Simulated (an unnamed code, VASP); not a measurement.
ZrO2 in VASP and in the unnamed code

File POSCAR:

```
ZrO2
1.0
    0.0000000000      2.5447135868      2.5447135868
    2.5963712726      0.0000000000      2.5447135868
    2.5963712726      2.5447135868      0.0000000000
Zr O
1 2
Direct
    0.0000000000      0.0000000000      0.0000000000
    0.2500000000      0.2500000000      0.2500000000
    0.7500000000      0.7500000000      0.7500000000
```

Contents of INCAR.step1:

```
PREC = Accurate ; ENCUT = 520
ISMEAR = 0 ; SIGMA = 0.01
LREAL = F ; LASPH = T
NELM = 100 ; NBANDS = 19
GGA = PE ; ALGO = Normal
EDIFF = 1E-4 ; LWAVE = T
LCHARG = F
```

Contents of INCAR.step2:

```
PREC = Accurate ; ENCUT = 520
EDIFF = 1E-7 ; ISMEAR = 0
SIGMA = 0.01 ; LREAL = F
LASPH = T ; NELM = 100
ALGO = Normal ; ISIF = 2
LWAVE = F ; LCHARG = T
METAGGA = R2SCAN ; LMIXTAU = T
LELF = T ; LVHAR = T
NBANDS = 19 ; ISTART = 1
```

File KPOINTS:

```
regular mesh
0
Gamma
  8 8 8
```

Input for the unnamed code:

```yaml
crystal:
  lattice:
    - [0.0, 2.5447135868, 2.5447135868]
    - [2.5963712726, 0.0, 2.5447135868]
    - [2.5963712726, 2.5447135868, 0.0]
  atoms:
    - { symbol: Zr, position: [0.0, 0.0, 0.0] }
    - { symbol: O, position: [0.25, 0.25, 0.25] }
    - { symbol: O, position: [0.75, 0.75, 0.75] }
kpoints:
  mp_grid: { grid: [8, 8, 8] }
  band_path:
    path:
      - [0.0, 0.0, 0.0]
      - [0.5, 0.0, 0.5]
      - [0.625, 0.25, 0.625]
      - [0.375, 0.375, 0.75]
      - [0.5, 0.5, 0.5]
      - [0.5, 0.25, 0.75]
    npoints: 1
hamiltonian:
  xc: r2scan
scf:
  occupations: { method: fixed }
  n_extra_bands: 4
output:
  forces: true
  stress: true
  eigenvalues: true
```

Change from the starting cell: uniaxial_x strain +2.0%.

Alike in both runs: task single point; functional r2SCAN; k mesh 8 × 8 × 8; no spin polarisation.

|  | VASP | unnamed code |
| --- | --- | --- |
| version | VASP 6.6.1 | unnamed code |
| potentials or method | VASP PAW PBE potentials, release 64 (Zr_sv, O) | plane waves, PAW |
| plane-wave cutoff (eV) | 520 | 500 |
| occupations | gaussian, width 0.01 eV | fixed |
| valence electrons in the cell | 24 | 24 |

The unnamed code gave:

```
gap on the k mesh at the Fermi level (eV)       : 3.65
pressure (GPa)                                  : -5.0
largest component of the traceless stress (GPa) : 6.04
```

Task: Which values does VASP return?

Result: gap on the k mesh at the Fermi level (eV): 3.63; pressure (GPa): -4.6; largest component of the traceless stress (GPa): 6.03.

Caveats: the PAW data sets were made with another functional, which shifts forces and pressure a little (VASP). A k mesh can miss the band edges.

Run times:

|  | VASP | unnamed code |
| --- | --- | --- |
| wall time | not given | 1.2 s |
| run on | 1 core | 4 threads |
| processor | Intel Xeon Platinum 8488C (Sapphire Rapids) | Intel Xeon Platinum 8559C (Emerald Rapids) |
| launch command | `mpirun -np 1 vasp_std > vasp.out` | `dft run input.yaml --threads 4 --pin off --max-ram 3686MiB --backend cpu --events-out ev --progress --plain --runs-dir out` |

Each run was timed once on a host shared with other jobs, which can slow it. A run may also have computed things that aren't shown. The unnamed code was a development build.
